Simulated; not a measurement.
Geometry optimisation: input, command and trajectory.

```yaml
crystal:
  lattice:
    - [14.5, 0.0, 0.0]
    - [0.0, 15.1, 0.0]
    - [0.0, 0.0, 3.8860863866]
  atoms:
    - { symbol: Zn, position: [0.7082726671, 0.5727929302, 0.5] }
    - { symbol: Zn, position: [0.5384872333, 0.7095988889, 1.0] }
    - { symbol: Zn, position: [0.3302145662, 0.6368059587, 0.5] }
    - { symbol: Zn, position: [0.2917273329, 0.4272070698, 1.0] }
    - { symbol: Zn, position: [0.4615127667, 0.2904011111, 0.5] }
    - { symbol: Zn, position: [0.6697854338, 0.3631940413, 1.0] }
    - { symbol: S, position: [0.6697854338, 0.6368059587, 1.0] }
    - { symbol: S, position: [0.4615127667, 0.7095988889, 0.5] }
    - { symbol: S, position: [0.2917273329, 0.5727929302, 1.0] }
    - { symbol: S, position: [0.3302145662, 0.3631940413, 0.5] }
    - { symbol: S, position: [0.5384872333, 0.2904011111, 1.0] }
    - { symbol: S, position: [0.7082726671, 0.4272070698, 0.5] }
basis:
  ecutwfc: 420
kpoints:
  mp_grid: { grid: [1, 1, 12] }
hamiltonian:
  xc: pbe
scf:
  occupations: { method: gaussian, width: 0.05 }
output:
  forces: true
  stress: true
  eigenvalues: true
  populations: true
  write_density: true
  write_potential: true
  elf: true
  volumetric_format: npy
relax:
  adjacent_minimum: "off"
  f_tol: 0.02
  max_steps: 45
  cell: { fix: [a, b, alpha, beta, gamma], stress_tol: 0.03 }
```

```bash
dft run input.yaml --threads 4 --pin off --max-ram 11264MiB --backend cpu --events-out ev --progress --plain --runs-dir out
```

Method: DFT PBE, scalar-relativistic, plane waves, PAW.

Of 7 frames 7 are shown, positions in Å and forces in eV/Å; the SCF threshold varies from step to step. Steps run on the plane waves of an earlier cell, with a Pulay correction in the pressure. The basis is chosen afresh for the last frame, the zero of the energies, and can be on the way; energy and pressure step there, also at an unchanged geometry.

```xyz
12
Lattice="14.5000 0.0000 0.0000 0.0000 15.1000 0.0000 0.0000 0.0000 3.8861" Properties=species:S:1:pos:R:3:forces:R:3 pbc="T T T" step=1 free_energy_over_end_meV_per_atom=124.31 pressure_GPa=0.77
Zn   10.2700    8.6492    1.9430   -0.6240    0.1990    0.0000
Zn    7.8081   10.7149    3.8861   -0.4800   -0.4430    0.0000
Zn    4.7881    9.6158    1.9430    0.1440   -0.6390    0.0000
Zn    4.2300    6.4508    3.8861    0.6240   -0.1990    0.0000
Zn    6.6919    4.3851    1.9430    0.4800    0.4430    0.0000
Zn    9.7119    5.4842    3.8861   -0.1440    0.6390    0.0000
S     9.7119    9.6158    3.8861    1.0300    0.3450    0.0000
S     6.6919   10.7149    1.9430    0.2140    1.0660    0.0000
S     4.2300    8.6492    3.8861   -0.8160    0.7220    0.0000
S     4.7881    5.4842    1.9430   -1.0300   -0.3450    0.0000
S     7.8081    4.3851    3.8861   -0.2140   -1.0660    0.0000
S    10.2700    6.4508    1.9430    0.8160   -0.7220    0.0000
12
Lattice="14.5000 0.0000 0.0000 0.0000 15.1000 0.0000 0.0000 0.0000 3.8881" Properties=species:S:1:pos:R:3:forces:R:3 pbc="T T T" step=2 free_energy_over_end_meV_per_atom=49.20 pressure_GPa=0.14
Zn   10.2256    8.6335    1.9440   -0.5250   -0.0550    0.0000
Zn    7.7996   10.6683    3.8881   -0.2130   -0.4840    0.0000
Zn    4.8244    9.5848    1.9440    0.3130   -0.4270    0.0000
Zn    4.2744    6.4665    3.8881    0.5250    0.0550    0.0000
Zn    6.7004    4.4317    1.9440    0.2130    0.4840    0.0000
Zn    9.6756    5.5152    3.8881   -0.3130    0.4270    0.0000
S     9.8252    9.7104    3.8881    0.5630    0.3170    0.0000
S     6.6665   10.8604    1.9440    0.0060    0.6470    0.0000
S     4.0912    8.6998    3.8881   -0.5570    0.3310    0.0000
S     4.6748    5.3896    1.9440   -0.5630   -0.3170    0.0000
S     7.8335    4.2396    3.8881   -0.0060   -0.6470    0.0000
S    10.4088    6.4002    1.9440    0.5570   -0.3310    0.0000
12
Lattice="14.5000 0.0000 0.0000 0.0000 15.1000 0.0000 0.0000 0.0000 3.8422" Properties=species:S:1:pos:R:3:forces:R:3 pbc="T T T" step=3 free_energy_over_end_meV_per_atom=8.18 pressure_GPa=-0.59
Zn   10.0411    8.5709    1.9211    0.2110    0.0180    0.0000
Zn    7.7615   10.4773    3.8422    0.0880    0.1930    0.0000
Zn    4.9709    9.4561    1.9211   -0.1230    0.1740    0.0000
Zn    4.4589    6.5291    3.8422   -0.2110   -0.0180    0.0000
Zn    6.7385    4.6227    1.9211   -0.0880   -0.1930    0.0000
Zn    9.5291    5.6439    3.8422    0.1230   -0.1740    0.0000
S     9.9591    9.8397    3.8422   -0.3210   -0.2110    0.0000
S     6.6214   11.0413    1.9211    0.0230   -0.3860    0.0000
S     3.9119    8.7515    3.8422    0.3460   -0.1730    0.0000
S     4.5409    5.2603    1.9211    0.3210    0.2110    0.0000
S     7.8786    4.0587    3.8422   -0.0230    0.3860    0.0000
S    10.5881    6.3485    1.9211   -0.3460    0.1730    0.0000
12
Lattice="14.5000 0.0000 0.0000 0.0000 15.1000 0.0000 0.0000 0.0000 3.7134" Properties=species:S:1:pos:R:3:forces:R:3 pbc="T T T" step=4 free_energy_over_end_meV_per_atom=3.22 pressure_GPa=0.32
Zn   10.1073    8.5634    1.8567   -0.0180   -0.0100    0.0000
Zn    7.8009   10.5310    3.7134   -0.0010   -0.0210    0.0000
Zn    4.9436    9.5180    1.8567    0.0180   -0.0120    0.0000
Zn    4.3927    6.5366    3.7134    0.0180    0.0100    0.0000
Zn    6.6991    4.5690    1.8567    0.0010    0.0210    0.0000
Zn    9.5564    5.5820    3.7134   -0.0180    0.0120    0.0000
S     9.9446    9.8446    3.7134    0.0330    0.0310    0.0000
S     6.6100   11.0313    1.8567   -0.0120    0.0440    0.0000
S     3.9150    8.7366    3.7134   -0.0440    0.0130    0.0000
S     4.5554    5.2554    1.8567   -0.0330   -0.0310    0.0000
S     7.8900    4.0687    3.7134    0.0120   -0.0440    0.0000
S    10.5850    6.3634    1.8567    0.0440   -0.0130    0.0000
12
Lattice="14.5000 0.0000 0.0000 0.0000 15.1000 0.0000 0.0000 0.0000 3.8063" Properties=species:S:1:pos:R:3:forces:R:3 pbc="T T T" step=5 free_energy_over_end_meV_per_atom=0.02 pressure_GPa=0.03
Zn   10.0747    8.5756    1.9032   -0.0050    0.0050    0.0000
Zn    7.7740   10.5089    3.8063   -0.0070   -0.0020    0.0000
Zn    4.9496    9.4831    1.9032   -0.0020   -0.0070    0.0000
Zn    4.4253    6.5244    3.8063    0.0050   -0.0050    0.0000
Zn    6.7260    4.5911    1.9032    0.0070    0.0020    0.0000
Zn    9.5504    5.6169    3.8063    0.0020    0.0070    0.0000
S     9.9183    9.8097    3.8063    0.0330    0.0210    0.0000
S     6.6269   10.9910    1.9032   -0.0010    0.0390    0.0000
S     3.9582    8.7312    3.8063   -0.0340    0.0180    0.0000
S     4.5817    5.2903    1.9032   -0.0330   -0.0210    0.0000
S     7.8731    4.1090    3.8063    0.0010   -0.0390    0.0000
S    10.5418    6.3688    1.9032    0.0340   -0.0180    0.0000
12
Lattice="14.5000 0.0000 0.0000 0.0000 15.1000 0.0000 0.0000 0.0000 3.7937" Properties=species:S:1:pos:R:3:forces:R:3 pbc="T T T" step=6 free_energy_over_end_meV_per_atom=-0.18 pressure_GPa=0.00
Zn   10.0814    8.5761    1.8969    0.0030   -0.0090    0.0000
Zn    7.7768   10.5148    3.7937    0.0100   -0.0020    0.0000
Zn    4.9456    9.4887    1.8969    0.0070    0.0070    0.0000
Zn    4.4186    6.5239    3.7937   -0.0030    0.0090    0.0000
Zn    6.7232    4.5852    1.8969   -0.0100    0.0020    0.0000
Zn    9.5544    5.6113    3.7937   -0.0070   -0.0070    0.0000
S     9.9268    9.8203    3.7937   -0.0050    0.0070    0.0000
S     6.6219   11.0036    1.8969   -0.0090    0.0000    0.0000
S     3.9446    8.7333    3.7937   -0.0040   -0.0080    0.0000
S     4.5732    5.2797    1.8969    0.0050   -0.0070    0.0000
S     7.8781    4.0964    3.7937    0.0090    0.0000    0.0000
S    10.5554    6.3667    1.8969    0.0040    0.0080    0.0000
12
Lattice="14.5000 0.0000 0.0000 0.0000 15.1000 0.0000 0.0000 0.0000 3.7937" Properties=species:S:1:pos:R:3:forces:R:3 pbc="T T T" step=7 free_energy_over_end_meV_per_atom=0.00 pressure_GPa=0.00
Zn   10.0814    8.5761    1.8969    0.0030   -0.0090    0.0000
Zn    7.7768   10.5148    3.7937    0.0100   -0.0020    0.0000
Zn    4.9456    9.4887    1.8969    0.0070    0.0070    0.0000
Zn    4.4186    6.5239    3.7937   -0.0030    0.0090    0.0000
Zn    6.7232    4.5852    1.8969   -0.0100    0.0020    0.0000
Zn    9.5544    5.6113    3.7937   -0.0070   -0.0070    0.0000
S     9.9268    9.8203    3.7937   -0.0050    0.0080    0.0000
S     6.6219   11.0036    1.8969   -0.0090    0.0000    0.0000
S     3.9446    8.7333    3.7937   -0.0040   -0.0080    0.0000
S     4.5732    5.2797    1.8969    0.0050   -0.0080    0.0000
S     7.8781    4.0964    3.7937    0.0090    0.0000    0.0000
S    10.5554    6.3667    1.8969    0.0040    0.0080    0.0000
```

It took 32 s on 4 threads of AMD EPYC 9R45 96-Core Processor (Zen 5), on a shared host, peak memory 1.8 GiB.